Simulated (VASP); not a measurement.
## TlB in VASP: the effect of target pressure

The system is TlB.

```
Tl B
1.0
     0.00000    2.91228    2.91228
     2.91228    0.00000    2.91228
     2.91228    2.91228    0.00000
Tl B
1 1
Cartesian
  4.3684 4.3684 4.3684
  0.0000 0.0000 0.0000
```

The cell was built by a generator and needn't be a form met in nature.

Alike in all runs:

| Property | Result |
| --- | --- |
| Program | VASP 6.6.1 |
| Task | relaxation of cell and atoms |
| Functional | PBE |
| Potentials or basis | VASP PAW PBE potentials, release 64 (Tl_d, B) |
| Cutoff | 600 eV |
| k mesh | 8 × 8 × 8 |
| Occupations | fermi-dirac, width 0.05 eV |
| Spin | no spin polarisation |

Each run relaxes the cell or the atoms first.

```tsv
target pressure	target pressure	relaxed volume (Å³/atom)
0 GPa	-	20.60
2 GPa	2 GPa	19.94
5 GPa	5 GPa	19.05
10 GPa	10 GPa	18.06
20 GPa	20 GPa	16.62
30 GPa	30 GPa	?
```

Problem. What does the run with target pressure 30 GPa give?

Solution. Relaxed volume 15.61 Å³/atom.

Worked out: In Murnaghan's law V^(-B') rises as a straight line in P. The other rows fit best with B' = 4.8, V0 = 20.62 Å³/atom and B0 = 53 GPa, which gives 15.69 Å³/atom at 30 GPa, against the run's 15.61.

Caveats: the volume moved by over 15 % at a fixed basis, so the end points are rough; the cell is relaxed towards a set pressure, so the enthalpy falls and the energy may rise (some runs).

Run times: 6 timed runs behind this (PBE cell relaxation; inputs of 2 atoms) needed 30 to 94 s of wall time each (median 55 s), on one MPI rank of Intel Xeon 6975P-C (Granite Rapids). Launch command: `mpirun -np 1 vasp_std > vasp.out`. The hosts were shared, so the times are rough.
